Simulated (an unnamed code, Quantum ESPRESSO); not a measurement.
# Sc(0001), 4 layers, one monolayer of S on fcc sites: capacitance across a vacuum gap, part 3 of 7

How does the Fermi level of Sc(0001), 4 layers, one monolayer of S on fcc sites move as charge is added against a counter-electrode?

Quantum ESPRESSO 7.5; plane-wave DFT, PBE, GBRV ultrasoft pseudopotentials; geometry by the unnamed code with PAW datasets.

So far. Step 3 (Ground state: charge -0.0285 e): Inside the slab this potential holds the local part of the pseudopotentials, which can be repulsive at the nuclei; only its value in the vacuum has a meaning of its own. Step 3 (Ground state: charge -0.0285 e): Gauss's law asks for a slope of 180.95 q/A = -0.544 eV/Å in the gap; the run gives -0.544.

**4. Ground state: charge -0.0142 e**

The charge is stepped; where the run before has converged, its density is the start.

Input file q1.in:

```
&control
  prefix = 'q1'
  outdir = './out'
  pseudo_dir = './pseudo'
  calculation = 'scf'
  tprnfor = .true.
/
&system
  ibrav = 0
  nat = 5
  ntyp = 2
  ecutwfc = 40
  ecutrho = 200
  occupations = 'smearing'
  smearing = 'mv'
  degauss = 0.02
  assume_isolated = 'esm'
  esm_bc = 'bc3'
  tot_charge = -0.0142
/
&electrons
  conv_thr = 1e-08
  mixing_beta = 0.4
  electron_maxstep = 120
  mixing_mode = 'local-TF'
  startingpot = 'file'
/
ATOMIC_SPECIES
  Sc  44.9559  sc_pbe_v1.uspp.F.UPF
  S   32.0600  s_pbe_v1.4.uspp.F.UPF
CELL_PARAMETERS angstrom
  3.30999999998470 0.00000000000000 0.00000000000000
  1.65499999999235 2.86654408651325 0.00000000000000
  0.00000000000000 0.00000000000000 25.91421000000000
ATOMIC_POSITIONS crystal
  Sc  0.666666666667 0.666666666667 -0.108545454151
  Sc  -0.000000000000 -0.000000000000 -0.006745322151
  Sc  0.666666666667 0.666666666667 0.093603452151
  Sc  -0.000000000000 -0.000000000000 0.207985198298
  S   0.333333333333 0.333333333333 0.263773030064
K_POINTS automatic
  12 12 1 0 0 0
```

Command:

```console
cp -r out/q0.save out/q1.save
OMP_NUM_THREADS=1 mpirun -n 4 pw.x -nk 4 -in q1.in > q1.out
```

What it wrote:

```text
[banner, memory and clock lines left out]
Program PWSCF v.7.5 starts
[...]
Message from routine setup:
[...]
number of electrons       =        50.01
     number of Kohn-Sham states=           30
     kinetic-energy cutoff     =      40.0000  Ry
     charge density cutoff     =     200.0000  Ry
[...]
number of k points=    19  Marzari-Vanderbilt smearing, width (Ry)=  0.0200
[...]
Dense  grid:    79151 G-vectors     FFT dimensions: (  30,  30, 225)
[...]
The initial density is read from file :
[...]
negative rho (up, down):  8.789E-04 0.000E+00
     Starting wfcs are   56 randomized atomic wfcs
[...]
negative rho (up, down):  2.787E-03 0.000E+00
[...]
estimated scf accuracy    <       2.95073989 Ry
[...]
negative rho (up, down):  2.066E-03 0.000E+00
[...]
estimated scf accuracy    <       0.31528725 Ry
[...]
negative rho (up, down):  1.656E-03 0.000E+00
[...]
estimated scf accuracy    <       0.06454371 Ry
[...]
negative rho (up, down):  1.517E-03 0.000E+00
[...]
estimated scf accuracy    <       0.01432034 Ry
[...]
negative rho (up, down):  7.139E-04 0.000E+00
[...]
estimated scf accuracy    <       0.01386442 Ry
[...]
negative rho (up, down):  2.194E-04 0.000E+00
[...]
estimated scf accuracy    <       0.02523780 Ry
[...]
negative rho (up, down):  6.359E-04 0.000E+00
[...]
estimated scf accuracy    <       0.08823556 Ry
[...]
negative rho (up, down):  6.509E-04 0.000E+00
[...]
estimated scf accuracy    <       0.00735076 Ry
[...]
negative rho (up, down):  5.046E-04 0.000E+00
[...]
estimated scf accuracy    <       0.00704426 Ry
[...]
negative rho (up, down):  2.148E-04 0.000E+00
[...]
estimated scf accuracy    <       0.00339365 Ry
[...]
negative rho (up, down):  1.891E-04 0.000E+00
[...]
estimated scf accuracy    <       0.00228697 Ry
[...]
negative rho (up, down):  2.108E-04 0.000E+00
[...]
estimated scf accuracy    <       0.00267054 Ry
[...]
negative rho (up, down):  2.498E-04 0.000E+00
[...]
estimated scf accuracy    <       0.00305010 Ry
[...]
negative rho (up, down):  2.780E-04 0.000E+00
[...]
estimated scf accuracy    <       0.00433638 Ry
[...]
negative rho (up, down):  2.540E-04 0.000E+00
[...]
estimated scf accuracy    <       0.00435224 Ry
[...]
negative rho (up, down):  3.012E-04 0.000E+00
[...]
estimated scf accuracy    <       0.00390865 Ry
[...]
negative rho (up, down):  1.902E-04 0.000E+00
[...]
estimated scf accuracy    <       0.00526680 Ry
[...]
negative rho (up, down):  1.090E-04 0.000E+00
[...]
estimated scf accuracy    <       0.00286773 Ry
[...]
negative rho (up, down):  1.461E-04 0.000E+00
[...]
estimated scf accuracy    <       0.00007813 Ry
[...]
negative rho (up, down):  1.569E-04 0.000E+00
[...]
estimated scf accuracy    <       0.00048574 Ry
[...]
negative rho (up, down):  2.156E-04 0.000E+00
[...]
estimated scf accuracy    <       0.00071679 Ry
[...]
negative rho (up, down):  1.754E-04 0.000E+00
[...]
estimated scf accuracy    <       0.00300788 Ry
[...]
negative rho (up, down):  1.770E-04 0.000E+00
[...]
estimated scf accuracy    <       0.00072972 Ry
[...]
negative rho (up, down):  1.907E-04 0.000E+00
[...]
estimated scf accuracy    <       0.00071603 Ry
[...]
negative rho (up, down):  2.277E-04 0.000E+00
[...]
estimated scf accuracy    <       0.00043248 Ry
[...]
negative rho (up, down):  2.919E-04 0.000E+00
[...]
estimated scf accuracy    <       0.00018268 Ry
[...]
negative rho (up, down):  3.849E-04 0.000E+00
[...]
estimated scf accuracy    <       0.00002841 Ry
[...]
negative rho (up, down):  4.196E-04 0.000E+00
[...]
estimated scf accuracy    <       0.00004038 Ry
[...]
negative rho (up, down):  6.692E-04 0.000E+00
[...]
estimated scf accuracy    <       0.00004288 Ry
[...]
negative rho (up, down):  7.355E-04 0.000E+00
[...]
estimated scf accuracy    <       0.00000775 Ry
[...]
negative rho (up, down):  7.272E-04 0.000E+00
[...]
estimated scf accuracy    <       0.00000826 Ry
[...]
negative rho (up, down):  7.489E-04 0.000E+00
[...]
estimated scf accuracy    <       0.00000577 Ry
[...]
negative rho (up, down):  6.462E-04 0.000E+00
[...]
estimated scf accuracy    <       0.00001154 Ry
[...]
negative rho (up, down):  6.549E-04 0.000E+00
[...]
estimated scf accuracy    <       0.00000412 Ry
[...]
negative rho (up, down):  6.869E-04 0.000E+00
[...]
estimated scf accuracy    <       0.00000184 Ry
[...]
negative rho (up, down):  8.080E-04 0.000E+00
[...]
estimated scf accuracy    <       0.00000096 Ry
[...]
negative rho (up, down):  8.464E-04 0.000E+00
[...]
estimated scf accuracy    <       0.00000077 Ry
[...]
negative rho (up, down):  8.291E-04 0.000E+00
[...]
estimated scf accuracy    <       0.00000078 Ry
[...]
negative rho (up, down):  8.423E-04 0.000E+00
[...]
estimated scf accuracy    <       0.00000026 Ry
[...]
negative rho (up, down):  8.456E-04 0.000E+00
[...]
estimated scf accuracy    <       0.00000013 Ry
[...]
negative rho (up, down):  8.712E-04 0.000E+00
[...]
estimated scf accuracy    <       0.00000006 Ry
[...]
negative rho (up, down):  8.824E-04 0.000E+00
[...]
estimated scf accuracy    <       0.00000014 Ry
[...]
negative rho (up, down):  8.941E-04 0.000E+00
[...]
estimated scf accuracy    <       0.00000002 Ry
[...]
negative rho (up, down):  8.966E-04 0.000E+00
[...]
the Fermi energy is    -4.2054 ev
!    total energy              =    -401.48333713 Ry
     estimated scf accuracy    <          6.5E-09 Ry
     smearing contrib. (-TS)   =      -0.00146901 Ry
     internal energy E=F+TS    =    -401.48186812 Ry
[...]
one-electron contribution =  -32055.88092226 Ry
     hartree contribution      =   16014.24855613 Ry
     xc contribution           =     -61.78144528 Ry
     ewald contribution        =   15701.93194329 Ry
     convergence has been achieved in  44 iterations
     negative rho (up, down):  8.966E-04 0.000E+00
[...]
Total force =     0.014801     Total SCF correction =     0.000333
[...]
```

Hardware: 4 MPI ranks of Arm Neoverse V2, shared host.

This step gave:

- Fermi energy: -4.205 eV
- vacuum line at the lower end of the cell, over the Fermi level: 3.559 eV
- slope of the potential above: -0.2708 eV/Å
- vacuum line at the upper end of the cell, over the Fermi level: 4.205 eV

The electrode's potential over the Fermi level goes from 2.790 to 4.205 eV, the far face's from 3.565 to 3.559 eV.

**5. Ground state**

q2.in is the input of step 4 with these lines changed:

```diff
@@ -1,3 +1,3 @@
 &control
-  prefix = 'q1'
+  prefix = 'q2'
   outdir = './out'
@@ -18,3 +18,3 @@
   esm_bc = 'bc3'
-  tot_charge = -0.0142
+  tot_charge = 0.0
 /
```

Command:

```console
cp -r out/q1.save out/q2.save
OMP_NUM_THREADS=1 mpirun -n 4 pw.x -nk 4 -in q2.in > q2.out
```

What it wrote:

```text
[banner, memory and clock lines left out]
Program PWSCF v.7.5 starts
[...]
Message from routine setup:
[...]
number of electrons       =        50.00
     number of Kohn-Sham states=           30
     kinetic-energy cutoff     =      40.0000  Ry
     charge density cutoff     =     200.0000  Ry
[...]
number of k points=    19  Marzari-Vanderbilt smearing, width (Ry)=  0.0200
[...]
Dense  grid:    79151 G-vectors     FFT dimensions: (  30,  30, 225)
[...]
The initial density is read from file :
[...]
negative rho (up, down):  8.964E-04 0.000E+00
     Starting wfcs are   56 randomized atomic wfcs
[...]
negative rho (up, down):  2.857E-03 0.000E+00
[...]
estimated scf accuracy    <       2.93725516 Ry
[...]
negative rho (up, down):  2.133E-03 0.000E+00
[...]
estimated scf accuracy    <       0.30506575 Ry
[...]
negative rho (up, down):  1.733E-03 0.000E+00
[...]
estimated scf accuracy    <       0.06384561 Ry
[...]
negative rho (up, down):  1.597E-03 0.000E+00
[...]
estimated scf accuracy    <       0.01371977 Ry
[...]
negative rho (up, down):  7.322E-04 0.000E+00
[...]
estimated scf accuracy    <       0.01303964 Ry
[...]
negative rho (up, down):  2.343E-04 0.000E+00
[...]
estimated scf accuracy    <       0.02545194 Ry
[...]
negative rho (up, down):  6.359E-04 0.000E+00
[...]
estimated scf accuracy    <       0.08301976 Ry
[...]
negative rho (up, down):  6.414E-04 0.000E+00
[...]
estimated scf accuracy    <       0.00872633 Ry
[...]
negative rho (up, down):  6.446E-04 0.000E+00
[...]
estimated scf accuracy    <       0.00862223 Ry
[...]
negative rho (up, down):  2.600E-04 0.000E+00
[...]
estimated scf accuracy    <       0.00362930 Ry
[...]
negative rho (up, down):  1.925E-04 0.000E+00
[...]
estimated scf accuracy    <       0.00463278 Ry
[...]
negative rho (up, down):  2.214E-04 0.000E+00
[...]
estimated scf accuracy    <       0.00435357 Ry
[...]
negative rho (up, down):  2.453E-04 0.000E+00
[...]
estimated scf accuracy    <       0.00365763 Ry
[...]
negative rho (up, down):  2.406E-04 0.000E+00
[...]
estimated scf accuracy    <       0.00375800 Ry
[...]
negative rho (up, down):  2.073E-04 0.000E+00
[...]
estimated scf accuracy    <       0.00308449 Ry
[...]
negative rho (up, down):  2.318E-04 0.000E+00
[...]
estimated scf accuracy    <       0.00198259 Ry
[...]
negative rho (up, down):  1.176E-04 0.000E+00
[...]
estimated scf accuracy    <       0.00239487 Ry
[...]
negative rho (up, down):  1.939E-04 0.000E+00
[...]
estimated scf accuracy    <       0.00068253 Ry
[...]
negative rho (up, down):  2.827E-04 0.000E+00
[...]
estimated scf accuracy    <       0.00008218 Ry
[...]
negative rho (up, down):  3.391E-04 0.000E+00
[...]
estimated scf accuracy    <       0.00060650 Ry
[...]
negative rho (up, down):  3.446E-04 0.000E+00
[...]
estimated scf accuracy    <       0.00051362 Ry
[...]
negative rho (up, down):  4.539E-04 0.000E+00
[...]
estimated scf accuracy    <       0.00046798 Ry
[...]
negative rho (up, down):  5.887E-04 0.000E+00
[...]
estimated scf accuracy    <       0.00031143 Ry
[...]
negative rho (up, down):  5.413E-04 0.000E+00
[...]
estimated scf accuracy    <       0.00005629 Ry
[...]
negative rho (up, down):  5.931E-04 0.000E+00
[...]
estimated scf accuracy    <       0.00000961 Ry
[...]
negative rho (up, down):  6.292E-04 0.000E+00
[...]
estimated scf accuracy    <       0.00001966 Ry
[...]
negative rho (up, down):  7.515E-04 0.000E+00
[...]
estimated scf accuracy    <       0.00001038 Ry
[...]
negative rho (up, down):  7.959E-04 0.000E+00
[...]
estimated scf accuracy    <       0.00000534 Ry
[...]
negative rho (up, down):  7.944E-04 0.000E+00
[...]
estimated scf accuracy    <       0.00000434 Ry
[...]
negative rho (up, down):  8.016E-04 0.000E+00
[...]
estimated scf accuracy    <       0.00000126 Ry
[...]
negative rho (up, down):  8.201E-04 0.000E+00
[...]
estimated scf accuracy    <       0.00000036 Ry
[...]
negative rho (up, down):  8.660E-04 0.000E+00
[...]
estimated scf accuracy    <       0.00000020 Ry
[...]
negative rho (up, down):  8.945E-04 0.000E+00
[...]
estimated scf accuracy    <       0.00000011 Ry
[...]
negative rho (up, down):  9.010E-04 0.000E+00
[...]
estimated scf accuracy    <       0.00000048 Ry
[...]
negative rho (up, down):  9.094E-04 0.000E+00
[...]
estimated scf accuracy    <       0.00000028 Ry
[...]
negative rho (up, down):  8.999E-04 0.000E+00
[...]
estimated scf accuracy    <       0.00000004 Ry
[...]
negative rho (up, down):  8.999E-04 0.000E+00
[...]
estimated scf accuracy    <       0.00000002 Ry
[...]
negative rho (up, down):  9.006E-04 0.000E+00
[...]
estimated scf accuracy    <       0.00000002 Ry
[...]
negative rho (up, down):  9.010E-04 0.000E+00
[...]
estimated scf accuracy    <       0.00000004 Ry
[...]
negative rho (up, down):  9.032E-04 0.000E+00
[...]
estimated scf accuracy    <       0.00000002 Ry
[...]
negative rho (up, down):  9.105E-04 0.000E+00
[...]
the Fermi energy is    -5.6207 ev
!    total energy              =    -401.47820050 Ry
     estimated scf accuracy    <          3.5E-09 Ry
     smearing contrib. (-TS)   =      -0.00147217 Ry
     internal energy E=F+TS    =    -401.47672833 Ry
[...]
one-electron contribution =  -32050.72739492 Ry
     hartree contribution      =   16009.09233333 Ry
     xc contribution           =     -61.77361003 Ry
     ewald contribution        =   15701.93194329 Ry
     convergence has been achieved in  41 iterations
     negative rho (up, down):  9.105E-04 0.000E+00
[...]
Total force =     0.014881     Total SCF correction =     0.000180
[...]
```

This step gave:

| Property | Result |
| --- | --- |
| Fermi energy | -5.621 eV |
| vacuum line at the lower end of the cell, over the Fermi level | 3.562 eV |
| slope of the potential above | -5.39e-6 eV/Å |
| vacuum line at the upper end of the cell, over the Fermi level | 5.621 eV |

The run needed 41 iterations to bring the estimated error under 1e-08 Ry.

The electrode's potential over the Fermi level goes from 4.205 to 5.621 eV, the far face's from 3.559 to 3.562 eV.

**6. Self-consistent run: charge 0.0142 e**

q3.in is the input of step 5 with these lines changed:

```diff
@@ -1,3 +1,3 @@
 &control
-  prefix = 'q2'
+  prefix = 'q3'
   outdir = './out'
@@ -18,3 +18,3 @@
   esm_bc = 'bc3'
-  tot_charge = 0.0
+  tot_charge = 0.0142
 /
```

Command:

```console
cp -r out/q2.save out/q3.save
OMP_NUM_THREADS=1 mpirun -n 4 pw.x -nk 4 -in q3.in > q3.out
```

What it wrote:

```text
[banner, memory and clock lines left out]
Program PWSCF v.7.5 starts
[...]
Message from routine setup:
[...]
number of electrons       =        49.99
     number of Kohn-Sham states=           30
     kinetic-energy cutoff     =      40.0000  Ry
     charge density cutoff     =     200.0000  Ry
[...]
number of k points=    19  Marzari-Vanderbilt smearing, width (Ry)=  0.0200
[...]
Dense  grid:    79151 G-vectors     FFT dimensions: (  30,  30, 225)
[...]
The initial density is read from file :
[...]
negative rho (up, down):  9.103E-04 0.000E+00
     Starting wfcs are   56 randomized atomic wfcs
[...]
negative rho (up, down):  2.800E-03 0.000E+00
[...]
estimated scf accuracy    <       2.93574594 Ry
[...]
negative rho (up, down):  2.086E-03 0.000E+00
[...]
estimated scf accuracy    <       0.30862730 Ry
[...]
negative rho (up, down):  1.708E-03 0.000E+00
[...]
estimated scf accuracy    <       0.06332120 Ry
[...]
negative rho (up, down):  1.555E-03 0.000E+00
[...]
estimated scf accuracy    <       0.01377740 Ry
[...]
negative rho (up, down):  6.798E-04 0.000E+00
[...]
estimated scf accuracy    <       0.01350871 Ry
[...]
negative rho (up, down):  2.530E-04 0.000E+00
[...]
estimated scf accuracy    <       0.02223051 Ry
[...]
negative rho (up, down):  5.784E-04 0.000E+00
[...]
estimated scf accuracy    <       0.07349733 Ry
[...]
negative rho (up, down):  6.245E-04 0.000E+00
[...]
estimated scf accuracy    <       0.00816291 Ry
[...]
negative rho (up, down):  4.985E-04 0.000E+00
[...]
estimated scf accuracy    <       0.00655827 Ry
[...]
negative rho (up, down):  2.828E-04 0.000E+00
[...]
estimated scf accuracy    <       0.00527254 Ry
[...]
negative rho (up, down):  2.185E-04 0.000E+00
[...]
estimated scf accuracy    <       0.00249370 Ry
[...]
negative rho (up, down):  2.181E-04 0.000E+00
[...]
estimated scf accuracy    <       0.00339479 Ry
[...]
negative rho (up, down):  2.098E-04 0.000E+00
[...]
estimated scf accuracy    <       0.00379785 Ry
[...]
negative rho (up, down):  1.962E-04 0.000E+00
[...]
estimated scf accuracy    <       0.00287373 Ry
[...]
negative rho (up, down):  1.546E-04 0.000E+00
[...]
estimated scf accuracy    <       0.00180010 Ry
[...]
negative rho (up, down):  1.484E-04 0.000E+00
[...]
estimated scf accuracy    <       0.00099550 Ry
[...]
negative rho (up, down):  1.581E-04 0.000E+00
[...]
estimated scf accuracy    <       0.00055288 Ry
[...]
negative rho (up, down):  2.546E-04 0.000E+00
[...]
estimated scf accuracy    <       0.00028465 Ry
[...]
negative rho (up, down):  2.738E-04 0.000E+00
[...]
estimated scf accuracy    <       0.00009976 Ry
[...]
negative rho (up, down):  2.497E-04 0.000E+00
[...]
estimated scf accuracy    <       0.00006906 Ry
[...]
negative rho (up, down):  2.278E-04 0.000E+00
[...]
estimated scf accuracy    <       0.00003637 Ry
[...]
negative rho (up, down):  2.931E-04 0.000E+00
[...]
estimated scf accuracy    <       0.00014926 Ry
[...]
negative rho (up, down):  3.687E-04 0.000E+00
[...]
estimated scf accuracy    <       0.00003976 Ry
[...]
negative rho (up, down):  3.714E-04 0.000E+00
[...]
estimated scf accuracy    <       0.00007871 Ry
[...]
negative rho (up, down):  4.583E-04 0.000E+00
[...]
estimated scf accuracy    <       0.00006144 Ry
[...]
negative rho (up, down):  5.195E-04 0.000E+00
[...]
estimated scf accuracy    <       0.00010785 Ry
[...]
negative rho (up, down):  6.008E-04 0.000E+00
[...]
estimated scf accuracy    <       0.00007166 Ry
[...]
negative rho (up, down):  7.088E-04 0.000E+00
[...]
estimated scf accuracy    <       0.00001115 Ry
[...]
negative rho (up, down):  7.585E-04 0.000E+00
[...]
estimated scf accuracy    <       0.00000465 Ry
[...]
negative rho (up, down):  7.221E-04 0.000E+00
[...]
estimated scf accuracy    <       0.00000333 Ry
[...]
negative rho (up, down):  7.881E-04 0.000E+00
[...]
estimated scf accuracy    <       0.00000134 Ry
[...]
negative rho (up, down):  8.433E-04 0.000E+00
[...]
estimated scf accuracy    <       0.00000131 Ry
[...]
negative rho (up, down):  8.885E-04 0.000E+00
[...]
estimated scf accuracy    <       0.00000036 Ry
[...]
negative rho (up, down):  8.967E-04 0.000E+00
[...]
estimated scf accuracy    <       0.00000069 Ry
[...]
negative rho (up, down):  9.169E-04 0.000E+00
[...]
estimated scf accuracy    <       0.00000019 Ry
[...]
negative rho (up, down):  9.162E-04 0.000E+00
[...]
estimated scf accuracy    <       0.00000011 Ry
[...]
negative rho (up, down):  9.252E-04 0.000E+00
[...]
estimated scf accuracy    <       0.00000006 Ry
[...]
negative rho (up, down):  9.212E-04 0.000E+00
[...]
estimated scf accuracy    <       0.00000004 Ry
[...]
negative rho (up, down):  9.222E-04 0.000E+00
[...]
estimated scf accuracy    <       0.00000002 Ry
[...]
negative rho (up, down):  9.230E-04 0.000E+00
[...]
the Fermi energy is    -7.0423 ev
!    total energy              =    -401.47158900 Ry
     estimated scf accuracy    <          3.2E-09 Ry
     smearing contrib. (-TS)   =      -0.00148823 Ry
     internal energy E=F+TS    =    -401.47010076 Ry
[...]
one-electron contribution =  -32045.54610634 Ry
     hartree contribution      =   16003.90969483 Ry
     xc contribution           =     -61.76563253 Ry
     ewald contribution        =   15701.93194329 Ry
     convergence has been achieved in  40 iterations
     negative rho (up, down):  9.230E-04 0.000E+00
[...]
Total force =     0.015420     Total SCF correction =     0.000228
[...]
```

Numbers from this step:

* Fermi energy: -7.042 eV
* slope of the potential above: 0.2708 eV/Å
* vacuum line at the upper end of the cell, over the Fermi level: 7.043 eV

The electrode's potential over the Fermi level goes from 5.621 to 7.043 eV, the far face's from 3.562 to 3.562 eV.

[end of part 3 of 7]

[Logs are printed without paths, hosts, clocks, repeated set-up lines and the standing remarks that a program may print on its own settings, such as how far it seeks lower states.]

[Hosts, paths, dates, database ids (printed as entryN), source tags and the programs' standing remarks are cut or masked in the printed files.]

[Maps of the electrostatic potential energy from the unnamed code leave out the sawtooth potential of an applied field or a dipole correction, so their vacuum need not be flat; planar profiles and work functions include it.]
